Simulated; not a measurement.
## Review of an SCF result for SrCoO3

SrCoO3 is taken as a test cell of our own (not relaxed), 5 atoms in the cell.

The calculation used an electronic-structure code, DFT, PBE+U, PAW (an earlier, harder data set), plane waves, scalar-relativistic.

```yaml
crystal:
  lattice:
    - [3.744, 0, 0]
    - [0, 3.744, 0]
    - [0, 0, 3.744]
  atoms:
    - { symbol: Sr, position: [0, 0, 0] }
    - { symbol: Co, position: [0.5, 0.5, 0.5], spin: 3.0 }
    - { symbol: O, position: [0.5, 0.5, 0] }
    - { symbol: O, position: [0.5, 0, 0.5] }
    - { symbol: O, position: [0, 0.5, 0.5] }
kpoints:
  mp_grid: { grid: [6, 6, 6], shift: [0, 0, 0] }
hamiltonian:
  xc: pbe
  pseudopotentials: { kind: paw }
  hubbard: { sites: [{ site: 1, l: d, u_eff: 3.3 }] }
magnetization:
  spin_polarized: true
scf:
  lower_state_search: standard
  occupations: { method: gaussian, width: 0.1 }
```

Settings in force: cutoff 930 eV, smearing width 0.1 eV; standard search for lower states.

The run converged after 57 iterations in all: spin-polarised, site moments Co2 1.64, O3 0.03, O4 0.03, O5 0.03 μB, total 1.90 μB per cell.

The mesh is too coarse to rank close states of a metal with certainty: differences of some tens of meV/atom may change, at times in sign.

A static U favours moments and orbital order; the result depends on U and need not be the measured state. With one magnetic atom in the cell its copies can only be parallel; orders in a larger cell may lie lower.

Site moments are taken inside atomic spheres and don't add up to the total.

Eigenvalues of the Hubbard occupation matrices: Co2 up 0.72 0.72 1.00 1.00 1.00, down 0.25 0.32 0.32 0.92 0.92.

Would you trust this as the ground state? If a lower solution is known, describe it.

As far as the runs go, yes: it is the lowest of 2 states reached by 4 converged runs, and the next lies 12.5 meV/atom higher (spin-polarised, site moments Co2 1.64, O3 0.05, O4 0.05, O5 0.01 μB, total 1.93 μB per cell). The run first closed 32.1 meV/atom higher, and its search went on from there. That doesn't prove a ground state. Only collinear orders within this cell were tried; the true ground state may need a larger cell. No run without spin polarisation was made.

Run times: 4 timed runs behind this (PBE+U single point; inputs of 5 atoms) needed 38 s to 9.8 min of wall time each, on 2 threads (processor not recorded). The program was a development build.
